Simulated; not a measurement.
# Property card for BF3

Computed with DFT PBE, scalar-relativistic, plane waves, PAW.

Cutoff 420 eV; k points 12×12×12 on the computed 4-atom cell (Γ-centred); Gaussian smearing, width 0.02 eV; no spin polarisation.

The structure is relaxed at this level of theory with its symmetry kept, and needn't be the ground state of this composition.

Space group Immm (No. 71). a = 2.409 Å, b = 3.303 Å, c = 10.348 Å, α = 90.00°, β = 90.00°, γ = 90.00°
| atom | site | symmetry | x | y | z |
| --- | --- | --- | --- | --- | --- |
| B | 2d | mmm | 0.0000 | 0.5000 | 0.0000 |
| F | 4i | mm2 | 0.5000 | 0.5000 | 0.8957 |
| F | 2a | mmm | 0.0000 | 0.0000 | 0.0000 |

* Space group: Immm (No. 71)
* Volume per atom: 10.29 Å³
* Formation energy from the elements' standard states (uncorrected): -1.994 eV/atom
* Kohn–Sham band gap: 7.05 eV
* Orbital (Löwdin) character of the top 1 eV of the valence band: F 2p 99 %
* Orbital (Löwdin) character of the lowest 1 eV of the conduction band: B 2s 55 %, F 2s 17 %, F 2p 13 %, B 2p 8 %, unprojected 7 %
* Bader charge by site (e): B (1 in the cell) 2.36, F (2 in the cell) -0.78, F (1 in the cell) -0.79

The cell holds layers, chains or molecules and no dispersion correction was added, so their binding is poorly described.

The cell was found from a structure generator's guess, not taken from experiment. Kohn–Sham gaps at this level usually fall short of measured ones. Löwdin shares on free-atom orbitals overweight diffuse shells in the empty bands.

Wall time of the runs with 4 atoms in the input, where recorded: PBE single point, 52 s; PBE cell relaxation, 2.8 min. They ran on one thread of Intel Xeon 6975P-C (Granite Rapids). Launch command: `dft run input.yaml --threads 1 --pin off --max-ram 2560MiB --backend cpu --events-out ev --progress --plain --runs-dir out`. Each time covers all that its run computed. The hosts were shared, and the program was a development build.
